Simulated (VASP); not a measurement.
AlAs, 4 atoms in the cell. Symmetry: Imm2, No. 44, orthorhombic system. The conventional cell has a = 4.013 Å, b = 4.152 Å, c = 5.676 Å, α = 90.00°, β = 90.00°, γ = 90.00°. Al (site symmetry mm2) has 4 As at 2.46 to 2.51 Å as nearest neighbours. As (site symmetry mm2) has 4 Al at 2.46 to 2.51 Å as nearest neighbours. The cell was built by a generator and isn't the measured one.

```yaml
Program: VASP 6.6.1
Task: electrostatic potential
Functional: PBE
Potentials_or_basis: VASP PAW PBE potentials, release 64 (Al, As)
Cutoff: 520 eV
k_mesh: 8 × 6 × 8
Occupations: gaussian, width 0.02 eV
Spin: no spin polarisation
Further_INCAR_settings: ALGO = Normal; EDIFF = 1e-06
```

Potentials or basis: VASP PAW PBE potentials, release 64 (Al, As).

Command:

```bash
$ cat potpaw_PBE.64/Al/POTCAR potpaw_PBE.64/As/POTCAR > POTCAR
$ mpirun -np 4 vasp_std > vasp.out
```

Hardware: 4 MPI ranks on Intel(R) Xeon(R) 6975P-C (Granite Rapids), with other jobs on the host.

Q: How long does it take, and how much memory?

A: It took 14 s on 4 MPI ranks on Intel(R) Xeon(R) 6975P-C (Granite Rapids), on a shared host, peak memory 0.26 GiB a rank. Counts: scf iterations 12, k points 100.
